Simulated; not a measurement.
## YCl3: reading a single point

```
Y Cl
1.0
     6.57558   -0.03276    0.04191
    -3.31616    5.79414    0.04246
    -3.26104    2.00556    5.81386
Y Cl
2 6
Direct
  0.98453 0.98244 0.00810
  0.50879 0.50671 0.50023
  0.14904 0.65063 0.26515
  0.38175 0.27771 0.25770
  0.74569 0.84769 0.27261
  0.85311 0.33283 0.77133
  0.65494 0.72956 0.76595
  0.25633 0.14665 0.73858
```

Single point with PBE, no spin polarisation. Cutoff 420 eV, PAW datasets, 4×4×3 (shifted by 0.5, 0, 0.5 steps) k mesh, fermi-dirac filling (width 0.1 eV).

**Formation energy.** -2.09 eV an atom against the elements' usual phases (free molecules for gases, crystals otherwise, with no correction for O₂ or N₂), so it is bound against them; other compounds may still compete. Relaxing would lower it.
**Band edges.** Within 0.7 eV of the edges, the states project mainly on Cl p (97 %) below the gap and on Y d (85 %) above it.
**Electronic structure.** The gap on the k mesh is 4.58 eV; the mesh may miss the band edges, so the true gap of this level can be smaller.
**Stress.** The pressure is 11.6 GPa (compression positive), so with the atoms held at these fractions the cell would first expand; the forces are large, so a full relaxation may end otherwise. The principal stresses 9.1, 10.9, 15.0 GPa differ, so its shape would change too.
**Forces.** The largest is on Cl5: 3.15 eV/Å, components (1.11, 2.56, -1.47). It makes 166° with the line to a nearest neighbour, Y2 at 2.31 Å, pointing away from it.

Origin: a known structure type with other elements, at an estimated volume, so it need not be a known compound. Caveats: an odd or shifted mesh can miss the band edges, so this level's true gap may be smaller; atoms or cell far from equilibrium.

Time and hardware: the run behind this (8 atoms in its input) took 14 s of wall time on one thread (processor not recorded). The program was a development build.
